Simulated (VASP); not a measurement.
Set up this calculation in VASP 6.6.1, as the native input.

```
Task                   : single point
Functional             : PBE
Dispersion             : D3(BJ)
Potentials or basis    : VASP PAW PBE potentials, release 64 (Al, P)
Cutoff                 : 520 eV
k mesh                 : 9 × 9 × 1
Occupations            : gaussian, width 0.02 eV
Spin                   : no spin polarisation
Dipole correction      : yes
Further INCAR settings : ALGO = Fast; EDIFF = 1e-06; NBANDS = 16
```

The structure of AlP lies in POSCAR:

```
AlP
1.0
    3.9268568308      0.0000000000      0.0000000000
   -1.9634284154      3.4007577725      0.0000000000
    0.0000000000      0.0000000000     32.6070982713
Al P
2 2
Direct
    0.3333333333      0.6666666667      0.4687840656
    0.8333333333      0.6666666667      0.5311979642
    0.6767837061      0.3535674121      0.4508888298
    0.1768188327      0.3536376654      0.5491291404
```

The cell was built by a generator and needn't be a form met in nature.

One way to write it, as run:

INCAR

```
SYSTEM = AlP
PREC     = Accurate       ! precision mode
ENCUT    = 520            ! plane-wave cutoff, eV
EDIFF    = 1E-6           ! SCF threshold, eV
ISMEAR   = 0              ! smearing method
SIGMA    = 0.02           ! smearing width, eV
LREAL    = .False.        ! projectors in reciprocal space
LASPH    = .True.         ! aspherical terms in the spheres
NELM     = 100            ! most SCF steps
ALGO     = Fast           ! electronic algorithm
ISIF     = 2              ! what is computed and relaxed
LWAVE    = .False.        ! write WAVECAR
LCHARG   = .True.         ! write CHGCAR
LDIPOL   = .True.       
IDIPOL   = 3            
DIPOL    = 0.5 0.5 0.500
GGA      = PE             ! functional
IVDW     = 12             ! dispersion correction
LELF     = .True.         ! ELF
LVHAR    = .True.       
LVACPOTAV= .True.       
NBANDS   = 16             ! bands
```

KPOINTS

```
Automatic mesh
0
Gamma
  9 9 1
  0 0 0
```

Potentials or basis: VASP PAW PBE potentials, release 64 (Al, P).

Run with:

```bash
$ cat potpaw_PBE.64/Al/POTCAR potpaw_PBE.64/P/POTCAR > POTCAR
$ mpirun -np 1 vasp_std > vasp.out
```

It gave:

```
Largest force                          : 0.008 eV/Å
Band gap on the k mesh                 : 0.87 eV, indirect (least direct gap 0.92 eV)
Dispersion energy per atom             : -0.215 eV
Ionisation potential of the upper face : 5.58 eV
```

Run time: 3.4 min on 1 thread of Intel(R) Xeon(R) Platinum 8559C (Emerald Rapids), on a shared host, peak memory 0.59 GiB.
